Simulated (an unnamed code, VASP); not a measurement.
## One calculation of TaC, two programs

The input INCAR:

```
SYSTEM = TaC
  PREC = Accurate
  ENCUT = 520
  EDIFF = 1E-8
  ISMEAR = -1
  SIGMA = 0.03
  LREAL = .FALSE.
  LASPH = .TRUE.
  NELM = 60
  ALGO = Fast
  ISIF = 2
  LWAVE = .FALSE.
  LCHARG = .FALSE.
  GGA = PE
  LEFG = .TRUE.
  NBANDS = 14
```

File KPOINTS:

```
Automatic mesh
0
G
  12 12 12
  0 0 0
```

POSCAR

```
TaC
1.0
    0.0000000000      2.3985103888      2.3985103888
    2.3985103888      0.0000000000      2.3985103888
    2.3985103888      2.3985103888      0.0000000000
Ta C
1 1
Direct
    0.0000000000      0.0000000000      0.0000000000
    0.2500000000      0.2500000000      0.2500000000
```

Input for the unnamed code:

```yaml
crystal:
  lattice:
    - [0.0, 2.3985103888, 2.3985103888]
    - [2.3985103888, 0.0, 2.3985103888]
    - [2.3985103888, 2.3985103888, 0.0]
  atoms:
    - { symbol: Ta, position: [0.0, 0.0, 0.0] }
    - { symbol: C, position: [0.25, 0.25, 0.25] }
kpoints:
  mp_grid: { grid: [12, 12, 12] }
scf:
  occupations: { method: fermi_dirac, width: 0.03 }
hamiltonian:
  xc: pbe
  pseudopotentials: { kind: paw }
output:
  forces: true
  stress: true
  eigenvalues: true
  efg: { contact_densities: true }
```

Change from the starting cell: volume scaled by 0.98, PAW files.

Alike in both runs: task electric field gradients; functional PBE; k mesh 12 × 12 × 12; occupations fermi-dirac, width 0.03 eV; no spin polarisation.

```csv
,VASP,unnamed code
version,VASP 6.6.1,unnamed code
potentials or method,"VASP PAW PBE potentials, release 64 (Ta_pv, C)","PAW with the unnamed code's default frozen-core files, scalar-relativistic"
plane-wave cutoff (eV),520,420
valence electrons in the cell,15,17
```

|  | VASP | unnamed code | unnamed code less VASP |
| --- | --- | --- | --- |
| pressure (GPa) | 5.2 | 4.7 | -0.48 |
| Vzz of the field gradient on the site that differs most (V/Å²) | 0.0 | 0.0 | 0.00 |

With one functional, cell and mesh, what is left measures potentials, basis and numerics. The two sets of potentials don't hold the same shells in valence. The unnamed code warned: «gradients_without_spin_orbit».

The runs have no spin-orbit coupling, so splittings on Ta are missing.
